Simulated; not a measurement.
Method: DFT PBE, scalar-relativistic, plane waves, PAW. All cells share a 420 eV cutoff and Γ-centred k meshes spaced about 0.3 Å⁻¹ or finer (0.25 for metals, 2π included). No spin polarisation.

Temperature and zero-point effects are left out.

Compare these two cells of ZnS7, each relaxed at this level.

A.

```xyz
8
Lattice="4.5747 2.6412 2.9331 -4.5747 2.6412 2.9331 0.0000 -5.2825 2.9331" Properties=species:S:1:pos:R:3 pbc="T T T"
Zn    0.0000    0.0000    6.3902
S     0.0000    3.4117    5.3437
S    -2.8581    1.6501    3.2643
S    -2.9547   -1.7059    5.3437
S     0.0000   -3.3002    3.2643
S     2.9547   -1.7059    5.3437
S     2.8581    1.6501    3.2643
S     0.0000    0.0000    4.2592
```

B.

```xyz
8
Lattice="4.7877 0.0000 0.0000 0.0000 4.7877 0.0000 0.0000 0.0000 8.5708" Properties=species:S:1:pos:R:3 pbc="T T T"
Zn    0.0000    0.0000    3.9524
S     2.3939    0.0000    4.3335
S     0.0000    2.3939    4.3335
S     1.3199    1.3199    0.3472
S     3.4678    3.4678    0.3472
S     3.4678    1.3199    0.3472
S     1.3199    3.4678    0.3472
S     2.3939    2.3939    4.8863
```

Problem. Which is lower in energy, and by how much?

Solution. A is lower, by 100 meV/atom. A has space group R3m (No. 160), 26.6 Å³/atom and a gap of 0.69 eV on its mesh; B has space group P4mm (No. 99), 24.6 Å³/atom and no gap. Counting S atoms around Zn (those within 1.25 times the shortest such distance or 1.15 times the sum of covalent radii; a plus sign parts nearer from farther groups), A has Zn 1+3 and B has Zn 4. A and B both hold S–S units of three or more atoms. Even the lower one lies +0.16 eV/atom against the reference forms of the elements (uncorrected), so neither is stable at this level. Both come from trial cells of a structure search, whose lowest cell (P2, 35.0 Å³/atom) lies 182 meV/atom below the lower of the two.

No dispersion correction is applied, so the spacing and binding between layers, chains or molecules are poorly described (R3m, P4mm), and this can change margins and order among such cells. Kohn–Sham gaps at this level usually fall short of measured ones. Cells relaxed within their symmetry can be saddle points. Some types were kept out of the candidates beforehand, so the set may lack a known form.

A's advantage of 100 meV/atom probably comes mainly from its sulfur bonding. Its coordinates show puckered, chair-shaped rings in which each S has two close S neighbours, as in molecular sulfur, plus a lone sulfur bound to Zn. B instead presses sulfur into flat squares linked by stretched contacts, and places a further S at long distances above a Zn–S sheet. Such squares are strained and crowd the lone pairs, while the intermediate contacts broaden the sulfur p bands, which fits the missing gap. Dispersion could shift the margin, probably in favour of the denser B.

A's weakness is the metal site: Zn has one short bond to the lone sulfur and only weak contacts to the ring, far from the tetrahedral environment it prefers in ZnS. This suggests why A lies above the elements even though zinc sulfide itself forms strongly exothermically. The positive value therefore reflects this arrangement, not an aversion between Zn and S. Decomposition into ZnS and sulfur, the natural competing products, is not evaluated here.

Time and hardware: 3 of the runs behind this (PBE cell relaxation; inputs of 8 atoms) took 63 s to 1.9 min of wall time each, on one thread of Arm Neoverse V2. Launch command: `dft run input.yaml --threads 1 --pin off --max-ram 2560MiB --backend cpu --events-out ev --progress --plain --runs-dir out`. The hosts were shared, so the times are rough. The program was a development build.
